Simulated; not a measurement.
## Kick test of a cell of CuI

The cell was found from a structure generator's guess, not taken from experiment.

The calculation used DFT PBE, scalar-relativistic, plane waves, PAW. Settings: cutoff 420 eV, Γ-centred mesh 4×4×4 on the computed 12-atom cell, Gaussian smearing of 0.02 eV; no spin polarisation.

The cell below (12 atoms, space group Pm-3n (No. 223)) is relaxed within its symmetry.

```
CELL_PARAMETERS angstrom
7.51457 0.00000 0.00000
0.00000 7.51457 0.00000
0.00000 0.00000 7.51457
ATOMIC_POSITIONS crystal
Cu 0.75000 0.50000 0.00000
Cu 0.50000 0.00000 0.75000
Cu 0.00000 0.75000 0.50000
Cu 0.00000 0.25000 0.50000
Cu 0.25000 0.50000 0.00000
Cu 0.50000 0.00000 0.25000
I 0.50000 0.75000 0.00000
I 0.75000 0.00000 0.50000
I 0.00000 0.50000 0.75000
I 0.25000 0.00000 0.50000
I 0.00000 0.50000 0.25000
I 0.50000 0.25000 0.00000
```

For the test it was strained at random (σ = 1.5 % a component), the atoms were moved at random (σ = 0.05 Å), and all was relaxed again on a coarse 2×2×2 mesh (in the run’s order of axes) with 0.10 eV smearing, with no symmetry imposed.

These runs have no spin–orbit coupling, which can matter for I. No Hubbard U is applied to the 3d shell of Cu.

Task: Does it come back?

Result: It returns, within 1 meV/atom of the unmoved cell on that mesh and with the same symmetry when read at 0.1 Å (P1 at 0.01 Å, so small strains and shifts remain). No instability shows in this cell; modes of other wave vectors, which need another repeat, aren't tested.

Wall-clock times with 12 atoms in the input, where recorded: PBE single point, 4.2 s; PBE cell relaxation (2 runs), 28 to 44 s each. They ran on 4 threads of Arm Neoverse V2. Launch command: `dft run input.yaml --threads 4 --pin off --max-ram 8192MiB --backend cpu --events-out ev --progress --plain --runs-dir out`. The times give a sense of scale, and aren't a controlled comparison. The hosts were shared, and the program was a development build.
